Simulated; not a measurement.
Energy ranking of Sc₃B₂Sb structures

Computed with DFT PBE, scalar-relativistic, plane waves, PAW. All cells share a 420 eV cutoff and Γ-centred k meshes spaced at most about 0.3 Å⁻¹ (about 0.25 or finer for metals, 2π included). Spin is collinear in cells that carry moments; the others ran without spin or lost their moments.

Energies over the elements count from the elements' standard structures at the same level, with no fitted energy shifts.

All energies are static (0 K, no zero-point motion). Larger cells and other orderings weren't all tried, so the list isn't exhaustive. Spin–orbit coupling, which can matter for Sb, is left out. The magnetic state reached may not be the lowest.

Invented guesses were relaxed alike, and ends that match in structure, energy and magnetic state were merged. ΔE counts from the first row. Coordination counts B or Sb atoms around Sc (for each partner element, those within 1.25 times its shortest distance or 1.15 times the sum of covalent radii, where it is the nearest in units of that sum or under 1.3; a plus sign parts groups by distance over the sum of covalent radii; the shortest distance is added where it exceeds 1.18 times the sum of covalent radii; a slash parts the counts of unlike sites). The ends were matched against large subsets of the Crystallography Open Database and the Materials Project, so a missing match doesn't prove that a structure is unreported.

```tsv
#	reached from	type and space group	atoms	Å³/atom	coordination	ΔE (meV/atom)	gap on mesh (eV)	moments	in databases
1	Al3Ni2Pt type (P4/mmm)	P4/mmm (No. 123)	6	16.6	Sc 8	0	0.00	none	no match
2	CeCo3B2 type (P6/mmm)	P6/mmm (No. 191)	6	18.7	Sc 4+4	61	0.00	none	no match
3	random cell	P-6m2 (No. 187)	6	21.1	Sc 1+4	179	0.00	parallel, 0.2 μB	no match
4	random cell	P4/mmm (No. 123)	6	18.9	Sc 2+4/4+4	341	0.00	none	no match
5	Dy2FeCo3 type (R-3m)	R-3m (No. 166)	6	22.7	Sc 2+6	760	0.00	none	no match
6	random cell	P4/mmm (No. 123)	6	27.0	Sc 2/8 from 3.8 Å	1288	0.00	parallel, 0.5 μB	no match
```

The lowest: Space group P4/mmm (No. 123), tetragonal, a = 3.022 Å, c = 10.886 Å. Around Sc on a site of symmetry 4mm lie 4 B at 2.53 Å, 5 Sc at 2.95–3.02 Å and 4 Sb at 3.29 Å; around Sc on a site of symmetry 4/mmm lie 8 B at 2.66 Å and 6 Sc at 2.95–3.02 Å; B is surrounded by 8 Sc at 2.53–2.66 Å and 5 B at 3.02–3.18 Å; Sb has 4 Sb at 3.02 Å and 8 Sc at 3.29 Å. Its energy over the elements is −0.13 eV/atom. Whether it is stable depends on the other phases of the system, which aren't compared here. An observed structure of this formula, if there is one, may be missing.

```cif
data_structure
_symmetry_space_group_name_H-M 'P4/mmm'
_symmetry_Int_Tables_number 123
_cell_length_a 3.0218
_cell_length_b 3.0218
_cell_length_c 10.8860
_cell_angle_alpha 90.000
_cell_angle_beta 90.000
_cell_angle_gamma 90.000
_cell_volume 99.40
loop_
_atom_site_label
_atom_site_type_symbol
_atom_site_symmetry_multiplicity
_atom_site_Wyckoff_symbol
_atom_site_fract_x
_atom_site_fract_y
_atom_site_fract_z
_atom_site_occupancy
Sc1 Sc 2 h 0.50000 0.50000 0.22932 1
Sc2 Sc 1 d 0.50000 0.50000 0.50000 1
B1 B 2 g 0.00000 0.00000 0.35416 1
Sb1 Sb 1 a 0.00000 0.00000 0.00000 1
```

The second: Space group P6/mmm (No. 191), hexagonal, a = 6.370 Å, c = 3.187 Å. Around Sc lie 4 B at 2.43 Å, 6 Sc at 3.18–3.19 Å and 4 Sb at 3.56 Å; B is surrounded by 6 Sc at 2.43 Å; Sb is surrounded by 2 Sb at 3.19 Å and 12 Sc at 3.56 Å. Counting B or Sb atoms around Sc, the first has Sc 8 and the second has Sc 4+4. The first holds Sb–Sb nets (shortest 3.02 Å); in the second the shortest Sb–Sb distance is 3.19 Å, near bonding range too. Cells relaxed within their symmetry can be saddle points.

```yaml
crystal:
  lattice:
    - [6.36953, 0.00000, 0.00000]
    - [-3.18476, 5.51617, 0.00000]
    - [0.00000, 0.00000, 3.18676]
  atoms:
    - { symbol: Sc, position: [0.50000, 0.00000, 0.50000] }
    - { symbol: Sc, position: [0.50000, 0.50000, 0.50000] }
    - { symbol: Sc, position: [0.00000, 0.50000, 0.50000] }
    - { symbol: B, position: [0.33333, 0.66667, 0.00000] }
    - { symbol: B, position: [0.66667, 0.33333, 0.00000] }
    - { symbol: Sb, position: [0.00000, 0.00000, 0.00000] }
```

Some candidate types were left out of the draw beforehand, so a known form may be missing.
